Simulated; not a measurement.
# Structure search for NbSnS4

The calculation used DFT PBE, scalar-relativistic, plane waves, PAW. All cells share a 420 eV cutoff and Γ-centred k meshes spaced at most about 0.3 Å⁻¹ (about 0.25 or finer for metals, 2π included). Spin is collinear in cells that carry moments; the others ran without spin or lost their moments.

The zero of energy is the elements' standard structures at the same level; no fitted shifts are applied. The references include grey tin.

All energies are static (0 K, no zero-point motion). Larger cells and other orderings weren't all tried, so the list isn't exhaustive. In R-3m, P4/mmm at 20.3 Å³/atom, P4/mmm at 26.2 Å³/atom, P-6m2 an odd number of electrons in the primitive cell allows no gap without spin; a larger cell or a magnetic state could open one. A magnetic state wasn't ruled out in cells without spin, among them R-3m, P4/mmm at 20.3 Å³/atom, P4/mmm at 26.2 Å³/atom, P-6m2. The reference form of S is held partly by dispersion forces, which this level lacks. Another magnetic order may lie lower.

Invented guesses were relaxed alike, and ends that match in structure, energy and magnetic state were merged. ΔE counts from the first row. Coordination counts S atoms around Nb and Sn (those within 1.25 times the shortest such distance or 1.15 times the sum of covalent radii, 1.27 where that leaves under three; a plus sign parts nearer from farther groups; the shortest distance is added where it exceeds 1.18 times the sum of covalent radii). The ends were matched against large subsets of the Crystallography Open Database and the Materials Project, so a missing match doesn't prove that a structure is unreported.

```csv
#,reached from,type and space group,atoms,Å³/atom,coordination,ΔE (meV/atom),gap on mesh (eV),moments,in databases
1,Mg4SiGe type (R-3m),R-3m (No. 166),6,21.5,"Nb 8, Sn 6+2 from 2.9 Å",0,0.00,none,no match
2,CePrO4 type (P4/mmm),P4/mmm (No. 123),6,20.3,"Nb 8, Sn 8",124,0.00,none,no match
3,random cell,P4/mmm (No. 123),6,26.2,"Nb 4, Sn 8 from 2.9 Å",467,0.00,none,no match
4,LaZn4Ni type (P-6m2),P-6m2 (No. 187),6,18.4,"Nb 6+3, Sn 3+12 from 3.1 Å",792,0.00,none,no match
5,HoCdCu4 type (F-43m),F-43m (No. 216),6,17.8,"Nb 12, Sn 12 from 3.1 Å",1310,0.00,"parallel, 0.7 μB",no match
```

The lowest: Space group R-3m (No. 166), trigonal, a = 4.456 Å, c = 22.529 Å. Nb has 8 S at 2.46–2.59 Å; Sn has 6 S at 2.88 Å and 2 S at 3.43 Å; around S on its first site lie 1 Nb at 2.46 Å and 3 Sn at 2.88 Å; S on its second site is surrounded by 3 Nb at 2.59 Å, 3 S at 2.65 Å, 3 S at 3.34 Å and 1 Sn at 3.43 Å. Its energy over the elements is −0.47 eV/atom. It lies below the elements, which doesn't yet make it stable against other compounds or structures. An observed structure of this formula, if there is one, may be missing.

```cif
data_structure
_symmetry_space_group_name_H-M 'R-3m:H'
_symmetry_Int_Tables_number 166
_cell_length_a 4.4561
_cell_length_b 4.4561
_cell_length_c 22.5287
_cell_angle_alpha 90.000
_cell_angle_beta 90.000
_cell_angle_gamma 120.000
_cell_volume 387.42
loop_
_atom_site_label
_atom_site_type_symbol
_atom_site_symmetry_multiplicity
_atom_site_Wyckoff_symbol
_atom_site_fract_x
_atom_site_fract_y
_atom_site_fract_z
_atom_site_occupancy
Nb1 Nb 3 b 0.33333 0.66667 0.16667 1
Sn1 Sn 3 a 0.00000 0.00000 0.00000 1
S1 S 6 c 0.33333 0.66667 0.05755 1
S2 S 6 c 0.66667 0.33333 0.18092 1
```

The second: Space group P4/mmm (No. 123), tetragonal, a = 4.340 Å, c = 6.481 Å. Around Nb lie 8 S at 2.62 Å; around Sn lie 8 S at 2.81 Å; S is surrounded by 2 Nb at 2.62 Å, 2 Sn at 2.81 Å and 5 S at 2.92–3.07 Å. Counting S atoms around Nb and Sn, the first has Nb 8, Sn 6+2 from 2.9 Å and the second has Nb 8, Sn 8. Cells relaxed within their symmetry can be saddle points.

```
Nb Sn S
1.0
     4.33952    0.00000    0.00000
     0.00000    4.33952    0.00000
     0.00000    0.00000    6.48120
Nb Sn S
1 1 4
Direct
  0.50000 0.50000 0.50000
  0.00000 0.00000 0.00000
  0.50000 0.00000 0.72534
  0.00000 0.50000 0.27466
  0.50000 0.00000 0.27466
  0.00000 0.50000 0.72534
```

Some candidate types were left out of the draw beforehand, so a known form may be missing.
